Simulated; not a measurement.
Structure search for In2GaN3

Method: DFT PBE, scalar-relativistic, plane waves, PAW. Settings: cutoff 420 eV, Γ-centred meshes spaced at most about 0.3 Å⁻¹, and about 0.25 Å⁻¹ or finer for metals (2π included), Gaussian smearing. No spin polarisation.

Formation energies are uncorrected and refer to the elements' standard structures at the same level (N₂ as a molecule).

All energies are static (0 K, no zero-point motion). Only the structures computed here compete, so a lower one can exist. Kohn–Sham gaps at this level usually fall short of measured ones. The zero gap of I-4m2, P6_3mc, I4/mmm may come from the functional, which often closes small gaps.

Invented guesses were relaxed alike, and ends that match in structure were merged. ΔE counts from the first row. Coordination counts N atoms around Ga and In (those within 1.25 times the shortest such distance or 1.15 times the sum of covalent radii). The ends were matched against large subsets of the Crystallography Open Database and the Materials Project, so a missing match doesn't prove that a structure is unreported.

```
#                            reached from  type and space group  atoms  Å³/atom  coordination  ΔE (meV/atom)  gap on mesh (eV)  in databases
1  In and Ga ordered on zinc blende sites       I-4m2 (No. 119)      6     14.5    In 4, Ga 4              0              0.00      no match
2     In and Ga ordered on wurtzite sites      P6_3mc (No. 186)     12     14.6    In 4, Ga 4             15              0.00      no match
3    In and Ga ordered on rock salt sites       P-3m1 (No. 164)      6     11.9    In 6, Ga 6            305              0.23      no match
4    In and Ga ordered on rock salt sites      I4/mmm (No. 139)      6     12.1    In 6, Ga 6            323              0.00      no match
```

The lowest: Space group I-4m2 (No. 119), tetragonal, a = 3.439 Å, c = 14.749 Å. Around In lie 4 N at 2.17 Å; Ga is surrounded by 4 N at 2.01 Å; N on a site of symmetry -4m2 is surrounded by 4 In at 2.17 Å; N on a site of symmetry 2mm is surrounded by 2 Ga at 2.01 Å and 2 In at 2.17 Å. Its energy over the elements is −0.02 eV/atom. The formation energy is too near zero to say whether this cell lies below the elements. An observed structure of this formula, if there is one, may be missing.

```cif
data_structure
_symmetry_space_group_name_H-M 'I-4m2'
_symmetry_Int_Tables_number 119
_cell_length_a 3.4389
_cell_length_b 3.4389
_cell_length_c 14.7486
_cell_angle_alpha 90.000
_cell_angle_beta 90.000
_cell_angle_gamma 90.000
_cell_volume 174.42
loop_
_atom_site_label
_atom_site_type_symbol
_atom_site_symmetry_multiplicity
_atom_site_Wyckoff_symbol
_atom_site_fract_x
_atom_site_fract_y
_atom_site_fract_z
_atom_site_occupancy
In1 In 4 e 0.50000 0.50000 0.16068 1
Ga1 Ga 2 a 0.00000 0.00000 0.00000 1
N1 N 2 c 0.00000 0.50000 0.25000 1
N2 N 4 f 0.50000 0.00000 0.42924 1
```

The second: Space group P6_3mc (No. 186), hexagonal, a = 3.459 Å, c = 16.934 Å. In on its first site is surrounded by 4 N at 2.15–2.20 Å; around In on its second site lie 4 N at 2.14–2.18 Å; around Ga lie 1 N at 1.95 Å and 3 N at 2.08 Å; N on its first site is surrounded by 1 Ga at 1.95 Å and 3 In at 2.14 Å; 2 more sites not described. Counting N atoms around Ga and In, the first and the second both have In 4, Ga 4. Cells relaxed within their symmetry can be saddle points.

```
CELL_PARAMETERS angstrom
3.45920 0.00000 0.00000
-1.72960 2.99575 0.00000
0.00000 0.00000 16.93362
ATOMIC_POSITIONS crystal
In 0.66667 0.33333 0.50481
In 0.66667 0.33333 0.82963
In 0.33333 0.66667 0.00481
In 0.33333 0.66667 0.32963
Ga 0.66667 0.33333 0.16876
Ga 0.33333 0.66667 0.66876
N 0.66667 0.33333 0.28393
N 0.66667 0.33333 0.63479
N 0.66667 0.33333 0.95808
N 0.33333 0.66667 0.13479
N 0.33333 0.66667 0.45808
N 0.33333 0.66667 0.78393
```

Some structure types and database cells were kept out of the candidates from the start, so a known form may be missing.
